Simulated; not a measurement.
Relaxed bulk HfB, space group Fm-3m (No. 225):

```xyz
2
Lattice="0.0000 2.4169 2.4169 2.4169 0.0000 2.4169 2.4169 2.4169 0.0000" Properties=species:S:1:pos:R:3 pbc="T T T"
Hf    2.4169    2.4169    2.4169
B     0.0000    0.0000    0.0000
```

Miller indices refer to the conventional cell of Fm-3m (No. 225), a = 4.834 Å, b = 4.834 Å, c = 4.834 Å, α = 90.00°, β = 90.00°, γ = 90.00°.

Consider the (110) slab of 7 planes, 10.3 Å thick with 15 Å of vacuum as cut; outer planes HfB (top) and HfB (bottom), all atoms relaxed.

Theory: DFT PBE, scalar-relativistic, plane waves, PAW. Cutoff 420 eV; k points 10×7×1 on the computed 14-atom cell (Γ-centred); Gaussian smearing, width 0.10 eV; no spin polarisation. A dipole correction removes the field between periodic images along c.

Q: Give the surface energy (mean of both faces).

A: 2.66 J/m².

Q: Estimate the work function.

A: 3.56 eV.

Q: The top two planes lie 1.709 Å apart in the bulk. How does relaxation change this?

A: The spacing becomes 1.558 Å (-8.8 %), and the top plane rumples by 0.078 Å.

Slabs this thin can still miss converged surface energies by a few hundredths of a J/m² and work functions by about a tenth of an eV. The bulk's energy on two k meshes differs by as much as moves the surface energy by 0.04 J/m².

Spin-orbit coupling is left out, which matters for the bands of heavy elements. The rocksalt structure is a prototype's; whether HfB takes it wasn't checked.

Worked out: the slab's 14 atoms lie 5.486 eV above the same atoms in the bulk. Shared over two faces of 16.52 Å² this is 166.0 meV/Å², and 1 eV/Å² is 16.02 J/m², which gives 2.66 J/m². The cut crosses 4 bonds a cell (neighbours within 10 % of the shortest distances), so each costs 1.37 eV on this count. The top two spacings change in opposite senses (-8.8 and +1.1 %). The top plane, flat in the bulk, buckles with B 0.08 Å above Hf.

The (110) face relaxes as an open surface usually does: the outermost spacing shrinks by 8.8 % while the next widens by only 1.1 %. Atoms that have lost neighbours strengthen their remaining back bonds, and the disturbance changes sign and fades inward. Boron ends up above hafnium, as the non-metal does on many rocksalt carbide and nitride surfaces. This suggests that the electropositive metal sinks to recover bonding and screening, with some charge transfer towards boron. The modest work function of 3.56 eV fits exposed hafnium with loosely held d electrons.

The 1.37 eV per cut bond is an effective cost, not a Hf–B bond energy, since cleavage also severs Hf–Hf metallic interactions and relaxation returns part of the energy. Hafnium's well-known boride is the diboride, whose boron sheets have strong B–B bonds that this rocksalt arrangement lacks, so the surface energy shouldn't be carried over to it. Nor does a single orientation show whether (110) would persist or facet into (100), which cuts fewer nearest-neighbour bonds per area.

Wall times, where recorded: PBE cell relaxation (2 atoms), 8.5 s; PBE single point (2 runs, 2 to 14 atoms), 6.6 to 72 s each; PBE relaxation (14 atoms), 9.4 min. They ran on 2 threads of Arm Neoverse V1. Launch command: `dft run input.yaml --threads 2 --pin off --max-ram 5632MiB --backend cpu --events-out ev --progress --plain --runs-dir out`. This isn't a like-for-like benchmark. The hosts were shared, and the program was a development build.
